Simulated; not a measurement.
Rb₃Sb in the BiF3-type structure, relaxed with r2SCAN in a plane-wave code. The symmetry is Fm-3m (No. 225, cubic); conventional cell a = 8.836 Å, 43.12 Å³ an atom. Rb is surrounded by 4 Rb at 3.83 Å and 4 Sb at 3.83 Å; Rb is surrounded by 8 Rb at 3.83 Å and 6 Sb at 4.42 Å; Sb is surrounded by 14 Rb at 3.83–4.42 Å.

The axes x, y and z are those of this cell:
```
CELL_PARAMETERS angstrom
0.00000 4.41816 4.41816
4.41816 0.00000 4.41816
4.41816 4.41816 0.00000
ATOMIC_POSITIONS crystal
Rb 0.25000 0.25000 0.25000
Rb 0.75000 0.75000 0.75000
Rb 0.50000 0.50000 0.50000
Sb 0.00000 0.00000 0.00000
```

Unstrained: PBE gives an indirect gap of 0.533 eV, from X to Γ; the least direct gap is 0.699 eV at Γ. The r2SCAN gap is indirect, 1.049 eV (X to Γ), below the direct gap of 1.212 eV at Γ. With HSE06 the valence top lies at X and the conduction bottom at Γ, 1.108 eV higher; the smallest vertical gap, at Γ, is 1.258 eV. Meshes: PBE 6×6×6, r2SCAN 6×6×6, HSE06 4×4×4. Strains are changes of length per length, and xy shears are angles. After each strain the atoms were relaxed again with r2SCAN within the symmetry that the strain leaves, so tilts or polar shifts that break it weren't tested; points keep the names that they have in the unstrained zone. These are computed values for a spin-unpolarised cell that may be hypothetical; none is a measurement.

(1) Apply xy shear, engineering strain (angle) +4.08 %. How far does the gap move, against the unstrained cell?

(2) Estimate what uniaxial +2.72 % along x, other directions held does to the gap.

Answers

(1) PBE: the gap goes from 0.533 to 0.488 eV (-0.045 eV). r2SCAN: the gap goes from 1.049 to 1.000 eV (-0.049 eV). HSE06: the gap goes from 1.108 to 1.062 eV (-0.046 eV). The r2SCAN energy rises by 2.9 meV an atom.

(2) PBE: the gap goes from 0.533 to 0.435 eV (-0.098 eV). r2SCAN: the gap goes from 1.049 to 0.939 eV (-0.110 eV). HSE06: the gap goes from 1.108 to 0.991 eV (-0.117 eV). The r2SCAN energy rises by 1.3 meV an atom.

Spin-orbit coupling is left out, which matters wherever the heavy atoms make up the band edges.

The meshes of the hybrids are coarse, so their gaps aren't converged to the digits shown.

Wall times with 4 atoms in the input: PBE single point (3 runs), 3.2 to 4.6 s each; r2SCAN single point (3 runs), 6.1 to 12 s each; HSE06 single point (3 runs), 86 s to 3.2 min each. They ran on 2 to 4 threads of Arm Neoverse N1 or Arm Neoverse V1. Launch command of the longest: `dft run input.yaml --threads 2 --pin off --max-ram 2211MiB --backend cpu --events-out ev --progress --plain --runs-dir out`. This isn't a like-for-like benchmark. The hosts were shared, and the program was a development build.
